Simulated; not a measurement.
## CsCoF$_{3}$: reading a single point

```
Co F Cs
1.0
     4.13927    0.00000    0.00000
     0.00000    4.13927    0.00000
     0.00000    0.00000    4.13927
Co F Cs
1 3 1
Direct
  0.00000 0.00000 0.00000
  0.50000 0.00000 0.00000
  0.00000 0.50000 0.00000
  0.00000 0.00000 0.50000
  0.50000 0.50000 0.50000
```

The numbers come from plane-wave PAW DFT: PBE, with U_eff = 2.27 eV on Co d (all-electron-ortho-atomic projectors), collinear spin, 420 eV, 6×6×6 Γ-centred k points, fermi-dirac occupations (width 0.0343 eV). Nothing was relaxed.

Magnetic state (reached from a saved solution, and it need not be the lowest): Co1 up.

Charges: Bader charges in e: Cs +0.90, Co +1.48, F -0.79. In the mean Co gives up most and F takes most.
Electronic structure: The gap is 1.97 eV, indirect or between spins (the least direct gap found is 2.65 eV).
Moments: Co1 +2.77 μB of spin moment in Bader basins; net size 3.00 μB a cell.
Stress: The pressure is 9.6 GPa (compression positive), so with the atoms held at these fractions the cell would first expand.
Band edges: Within 0.7 eV of the edges, the states project mainly on Co d (77 %) and F p (22 %) below the gap and on Co d (95 %) above it.

Origin: a known structure type with other elements, at an estimated volume, so it need not be a known compound. Caveats: gaps of Fe, Co and Ni magnets come out low on these datasets.

Run time: the run behind this (5 atoms in its input) took 73 s (wall time) on one thread (processor not recorded). The program was a development build.
